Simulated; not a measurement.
## H started midway between two neighbours in zincblende MgSe, 65 atoms, charge +1

Level of theory: DFT, PBEsol, PAW, plane waves.

Command:

```sh
dft run in.yaml --threads 8 --pin off --max-ram 118750MiB --runs-dir r --events-out ev --progress --plain --backend cuda --devices 0, --max-vram 170GiB
```

The input less its lattice and atoms:

```yaml
crystal:
  symmetry: { detect: false }
kpoints:
  mp_grid: { grid: [1, 1, 1], shift: [0.25, 0.25, 0.25] }
hamiltonian:
  xc: pbesol
total_charge: 1
scf:
  occupations: { method: fermi_dirac, width: 0.01 }
relax:
  f_tol: 0.03
  max_steps: 80
  escape_saddle: false
  adjacent_minimum: "off"
output:
  forces: true
  eigenvalues: true
  populations: true
  charged_corrections: { epsilon: 8 }
```

Start:

```xyz
65
Lattice="11.8739 0.0000 0.0000 0.0000 11.8739 0.0000 0.0000 0.0000 11.8739" Properties=species:S:1:pos:R:3 pbc="T T T"
Mg   11.8537   11.8620    0.0161
Mg   11.8707    0.0069    5.9383
Mg   11.8583    5.9394    0.0051
Mg    0.0004    5.9427    5.9643
Mg    5.9480   11.8617   11.8297
Mg    5.9717    0.0165    5.9557
Mg    5.9179    5.9304   11.8488
Mg    5.7648    5.8127    5.7672
Mg    2.9761    2.9680   11.8615
Mg    2.9963    2.9746    5.9422
Mg    2.9863    8.8792   11.8706
Mg    2.9712    8.9064    5.9448
Mg    8.8806    2.9685   11.8660
Mg    8.9101    2.9806    5.9289
Mg    8.9170    8.8873    0.0301
Mg    8.8827    8.8938    5.9482
Mg    2.9647    0.0264    2.9406
Mg    2.9418   11.8567    8.8983
Mg    2.9697    5.9546    2.9432
Mg    2.9798    5.9156    8.9455
Mg    8.9163    0.0040    2.9208
Mg    8.9135    0.0372    8.8923
Mg    8.8813    5.9370    2.9400
Mg    8.8816    5.9364    8.8713
Mg    0.0062    2.9419    2.9584
Mg    0.0115    2.9997    8.8787
Mg   11.8558    8.9276    2.9843
Mg    0.0167    8.8869    8.9321
Mg    5.9074    2.9317    2.9598
Mg    5.9435    2.9756    8.9019
Mg    5.9327    8.9088    2.9523
Mg    5.9512    8.9321    8.9127
Se    1.4887    1.4863    1.4650
Se    1.4779    1.4607    7.3934
Se    1.5179    7.4173    1.5026
Se    1.5137    7.4029    7.3831
Se    7.4571    1.4805    1.4840
Se    7.4150    1.4956    7.4346
Se    7.4390    7.3956    1.5116
Se    7.5889    7.5598    7.5607
Se    4.4243    4.4740    1.4927
Se    4.4379    4.4877    7.4120
Se    4.4681   10.3883    1.4700
Se    4.4563   10.3905    7.4466
Se   10.4154    4.4537    1.4692
Se   10.3997    4.4470    7.4063
Se   10.3868   10.3971    1.4806
Se   10.3816   10.3626    7.4275
Se    4.4845    1.4855    4.4784
Se    4.4669    1.4711   10.3662
Se    4.4085    7.3833    4.4590
Se    4.4789    7.4074   10.3696
Se   10.4341    1.5108    4.4433
Se   10.4007    1.5071   10.3829
Se   10.4117    7.4736    4.4431
Se   10.3681    7.4607   10.3925
Se    1.4979    4.4432    4.4754
Se    1.5071    4.4494   10.4132
Se    1.5069   10.3908    4.4771
Se    1.4961   10.3943   10.3995
Se    7.4259    4.4473    4.4641
Se    7.4160    4.4929   10.3868
Se    7.4399   10.3884    4.4385
Se    7.4074   10.3864   10.3877
H     6.6804    6.6533    6.6960
```

Steps:

```json
{"step": "start", "energy less the first (eV)": "0.000", "largest force component (eV/Å)": "2.214"}
{"step": "1", "energy less the first (eV)": "-1.094", "largest force component (eV/Å)": "1.141"}
{"step": "2", "energy less the first (eV)": "-1.231", "largest force component (eV/Å)": "0.903"}
{"step": "3", "energy less the first (eV)": "-1.413", "largest force component (eV/Å)": "0.384"}
{"step": "4", "energy less the first (eV)": "-1.471", "largest force component (eV/Å)": "0.172"}
{"step": "5", "energy less the first (eV)": "-1.481", "largest force component (eV/Å)": "0.046"}
{"step": "6", "energy less the first (eV)": "-1.482", "largest force component (eV/Å)": "0.027"}
{"step": "7", "energy less the first (eV)": "-1.483", "largest force component (eV/Å)": "0.041"}
{"step": "8", "energy less the first (eV)": "-1.484", "largest force component (eV/Å)": "0.008"}
{"step": "9", "energy less the first (eV)": "-1.484", "largest force component (eV/Å)": "0.030"}
{"step": "10", "energy less the first (eV)": "-1.484", "largest force component (eV/Å)": "0.030"}
{"step": "11", "energy less the first (eV)": "-1.484", "largest force component (eV/Å)": "0.056"}
{"step": "12", "energy less the first (eV)": "-1.484", "largest force component (eV/Å)": "0.033"}
{"step": "13", "energy less the first (eV)": "-1.485", "largest force component (eV/Å)": "0.002"}
```

A structure on the way, about -1.23 eV from the start:

```xyz
65
Lattice="11.8739 0.0000 0.0000 0.0000 11.8739 0.0000 0.0000 0.0000 11.8739" Properties=species:S:1:pos:R:3 pbc="T T T"
Mg    0.0058    0.0017    0.0011
Mg   11.8722    0.0025    5.9281
Mg    0.0018    5.9237    0.0066
Mg    0.0282    5.9294    5.9255
Mg    5.9320    0.0068   11.8592
Mg    5.9369    0.0175    5.9282
Mg    5.9261    5.9252    0.0094
Mg    5.6989    5.7356    5.6751
Mg    2.9616    2.9686   11.8734
Mg    2.9462    2.9507    5.9251
Mg    2.9607    8.9159    0.0042
Mg    2.9241    8.9241    5.9415
Mg    8.9188    2.9562    0.0029
Mg    8.9259    2.9417    5.9313
Mg    8.9200    8.9047    0.0213
Mg    9.0080    8.9937    5.8089
Mg    2.9604    0.0086    2.9601
Mg    2.9615    0.0022    8.9066
Mg    2.9392    5.9410    2.9337
Mg    2.9427    5.9437    8.9145
Mg    8.9094    0.0026    2.9489
Mg    8.9238    0.0292    8.9086
Mg    8.9174    5.9471    2.9185
Mg    9.0180    5.8205    9.0132
Mg    0.0043    2.9558    2.9690
Mg    0.0100    2.9619    8.9046
Mg   11.8737    8.9085    2.9716
Mg    0.0266    8.9168    8.9097
Mg    5.9305    2.9411    2.9460
Mg    5.9496    2.9365    8.9080
Mg    5.9447    8.9359    2.9215
Mg    5.8268    9.0193    9.0149
Se    1.4872    1.4849    1.4813
Se    1.4795    1.4745    7.4219
Se    1.4725    7.4348    1.4723
Se    1.4773    7.4211    7.4242
Se    7.4272    1.4807    1.4734
Se    7.4312    1.4806    7.4126
Se    7.4168    7.4199    1.4737
Se    7.6414    7.6056    7.6251
Se    4.4521    4.4483    1.4937
Se    4.4499    4.4464    7.4409
Se    4.4489   10.4073    1.4706
Se    4.4449   10.3966    7.3973
Se   10.3989    4.4440    1.4797
Se   10.4062    4.4434    7.4009
Se   10.4006   10.3944    1.4850
Se   10.3857   10.3873    7.4372
Se    4.4541    1.4907    4.4482
Se    4.4490    1.4911   10.3863
Se    4.4248    7.4754    4.4116
Se    4.4432    7.4053   10.3987
Se   10.3886    1.4737    4.4407
Se   10.4030    1.4907   10.3911
Se   10.4046    7.3873    4.4295
Se   10.4052    7.4442   10.3920
Se    1.4953    4.4487    4.4391
Se    1.4831    4.4525   10.3849
Se    1.4789   10.4013    4.4421
Se    1.4928   10.3968   10.3915
Se    7.4623    4.4451    4.4324
Se    7.4066    4.4373   10.4007
Se    7.4034   10.4013    4.4384
Se    7.4537   10.3997   10.3989
H     6.7567    6.6466    6.8340
```

End:

```
Mg Se H
1.0
    11.87386    0.00000    0.00000
     0.00000   11.87386    0.00000
     0.00000    0.00000   11.87386
Mg Se H
32 32 1
Cartesian
  0.0145 0.0122 0.0074
  0.0030 0.0009 5.9257
  0.0086 5.9277 11.8732
  0.0100 5.9316 5.9279
  5.9303 0.0059 11.8727
  5.9340 0.0075 5.9279
  5.9341 5.9317 0.0042
  5.4457 5.4442 5.4290
  2.9771 2.9746 0.0099
  2.9120 2.9094 5.9577
  2.9679 8.9207 0.0002
  2.9350 8.9149 5.9519
  8.9229 2.9655 0.0003
  8.9170 2.9331 5.9522
  8.9223 8.9202 0.0198
  9.0175 9.0149 5.8299
  2.9756 0.0145 2.9704
  2.9695 0.0066 8.9149
  2.9093 5.9621 2.9036
  2.9360 5.9561 8.9081
  8.9224 0.0057 2.9638
  8.9214 0.0220 8.9137
  8.9177 5.9539 2.9249
  9.0280 5.8388 9.0238
  0.0167 2.9733 2.9705
  0.0089 2.9670 8.9150
  0.0080 8.9202 2.9635
  0.0245 8.9193 8.9137
  5.9646 2.9071 2.9038
  5.9586 2.9340 8.9080
  5.9562 8.9155 2.9247
  5.8409 9.0243 9.0228
  1.4974 1.4951 1.4901
  1.4606 1.4582 7.4420
  1.4608 7.4489 1.4544
  1.4711 7.4216 7.4166
  7.4511 1.4583 1.4543
  7.4238 1.4689 7.4166
  7.4240 7.4216 1.4642
  7.6707 7.6674 7.6729
  4.4631 4.4607 1.5118
  4.4151 4.4128 7.4513
  4.4530 10.4001 1.4834
  4.4432 10.3987 7.4058
  10.4022 4.4506 1.4835
  10.4013 4.4409 7.4059
  10.4042 10.4021 1.4905
  10.4094 10.4072 7.4396
  4.4631 1.5145 4.4566
  4.4550 1.4918 10.3921
  4.4088 7.4622 4.4010
  4.4416 7.4084 10.3958
  10.4004 1.4897 4.4493
  10.4040 1.4929 10.3950
  10.4014 7.4064 4.4338
  10.4189 7.4481 10.4124
  1.5171 4.4605 4.4566
  1.4940 4.4524 10.3922
  1.4917 10.3984 4.4492
  1.4953 10.4019 10.3950
  7.4641 4.4070 4.4016
  7.4110 4.4395 10.3958
  7.4088 10.3989 4.4340
  7.4499 10.4157 10.4116
  6.7970 6.7897 6.8514
```

The run converged.

Time: 11 s of wall time on one NVIDIA GB200 with 8 processor threads, on a host shared with other runs; peak host memory 2 GiB.

Task: How much energy did the relaxation gain, and which atom moved most?

Result: 1.48 eV in 13 steps, from a start with small random displacements (neighbours that lie too close to an added atom are first pushed off); atom 8 (Mg) moved 0.59 Å, the median atom 0.04 Å (drift of the whole cell removed).

The one k point has no symmetry partners, which can distort the end along one axis.
